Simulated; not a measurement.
A relaxed cell of Mg3ZnO4 is given with its symmetry left out. The cell was found from a structure generator's guess, not taken from experiment.

All numbers below come from an electronic-structure code, DFT PBE, scalar-relativistic, plane waves, PAW. Cutoff 420 eV, Γ-centred mesh, Gaussian smearing, no spin polarisation.

```
CELL_PARAMETERS angstrom
-2.13563 2.13563 4.27998
2.13563 -2.13563 4.27998
2.13563 2.13563 -4.27998
ATOMIC_POSITIONS crystal
Mg 0.75000 0.25000 0.50000
Mg 0.50000 0.50000 0.00000
Mg 0.25000 0.75000 0.50000
Zn 0.00000 0.00000 0.00000
O 0.25473 0.25473 0.00000
O 0.00000 0.50000 0.50000
O 0.74527 0.74527 0.00000
O 0.50000 0.00000 0.50000
```

The zero of energy is the elements' standard structures at the same level (O₂ as a molecule); no fitted shifts are applied.

Q: What space group does it have?

A: I4/mmm (No. 139), with Mg and Zn ordered on rock salt sites. Conventional cell: a = 4.271 Å, c = 8.560 Å. Around Mg on a site of symmetry -4m2 lie 6 O at 2.14 Å; Mg on a site of symmetry 4/mmm is surrounded by 6 O at 2.10–2.14 Å; around Zn lie 6 O at 2.14–2.18 Å; around O on a site of symmetry 4mm lie 5 Mg at 2.10–2.14 Å and 1 Zn at 2.18 Å; 1 more site not described.

Q: What is its formation energy per atom?

A: −2.337 eV/atom. It lies below the elements, which doesn't yet make it stable against other compounds or structures.

Q: Is it a metal?

A: No, the gap on the 10×10×10 mesh is 2.37 eV.

The last run used a 10×10×10 mesh for its 8-atom cell and Gaussian smearing of 0.02 eV. Kohn–Sham gaps at this level usually fall short of measured ones. Symmetry constrained the relaxation, so the result can be a saddle point.

Wall time of the runs with 8 atoms in the input, where recorded: PBE single point, 3.1 s; PBE cell relaxation (2 runs), 27 to 28 s each. They ran on one thread of Intel Xeon 6975P-C (Granite Rapids). Launch command: `dft run input.yaml --threads 1 --pin off --max-ram 2560MiB --backend cpu --events-out ev --progress --plain --runs-dir out`. The times give a sense of scale, and aren't a controlled comparison. The hosts were shared, so the times are rough. The program was a development build.
